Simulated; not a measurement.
# Lattice dynamics at Γ of SnO₂ (tetragonal HfO2 sites, P4_2/nmc)

Perturbation theory with PBEsol on the PBEsol cell, ground state and force constants on a 6×6×4 mesh. No spin polarisation. The prototype was imposed, so other structures may be more stable.

It is tetragonal, P4_2/nmc (No. 137); a = 3.558 Å, c = 5.403 Å in the conventional setting, 11.40 Å³ an atom. Sn has 8 O at 2.03–2.47 Å; O has 4 Sn at 2.03–2.47 Å.

```xyz
6
Lattice="3.5577 0.0000 0.0000 0.0000 3.5577 0.0000 0.0000 0.0000 5.4034" Properties=species:S:1:pos:R:3 pbc="T T T"
Sn    1.7788    1.7788    2.7017
Sn    0.0000    0.0000    0.0000
O     0.0000    1.7788    3.6850
O     1.7788    0.0000    4.4201
O     1.7788    0.0000    1.7184
O     0.0000    1.7788    0.9833
```

Optical modes without the longitudinal term (negative means imaginary):
```tsv
ω (cm⁻¹)	degeneracy	IR intensity, summed over the level ((D/Å)²/amu)
-28	2	25.67
135	2	0.00
204	1	0.00
288	1	38.10
358	2	0.00
365	1	0.00
554	1	0.00
559	2	47.50
568	1	0.00
703	2	0.00
```

One optical level at Γ is imaginary (28i cm⁻¹, printed negative). By the program's warning the force constants, and with them frequencies and ε⁰, aren't converged on this mesh, so whether the cell is unstable needs a finer one. Of the real levels 2 are infrared active, the strongest at 559 cm⁻¹.

The clamped-ion dielectric constant comes out as 5.69 along x and y, 5.51 along z. Born charges, averaged over directions: Sn +4.48, O -2.24 e. The program notes that the ground state's band table doesn't vouch for all the bands that the response reads.

For comparison, on the r2SCAN cell the mean ε∞ is 4.75 with r2SCAN (ground state on 6×6×4; least gap 1.70 eV).

No spin-orbit coupling is included; it can move band edges with weight on the heavy atoms by tenths of an eV.

Cost: 7 timed runs behind this needed 4.4 to 37 s of wall time each (median 19 s), on 2 threads of AMD EPYC 7R13 (Zen 3), plus one NVIDIA H100 GPU for 2 of the runs. Of these: PBE band structure (6 atoms), 4.4 s on 2 threads; r2SCAN single point (6 atoms), 5.9 s on 2 threads; PBEsol relaxation (6 atoms), 10 s on 2 threads; r2SCAN relaxation (6 atoms), 19 s on 2 threads; PBEsol phonon run, 25 s on one NVIDIA H100 GPU, with 2 threads; PBE relaxation (6 atoms), 37 s on 2 threads. Each time covers all that its run computed. The hosts were shared with other jobs. The program was a development build.
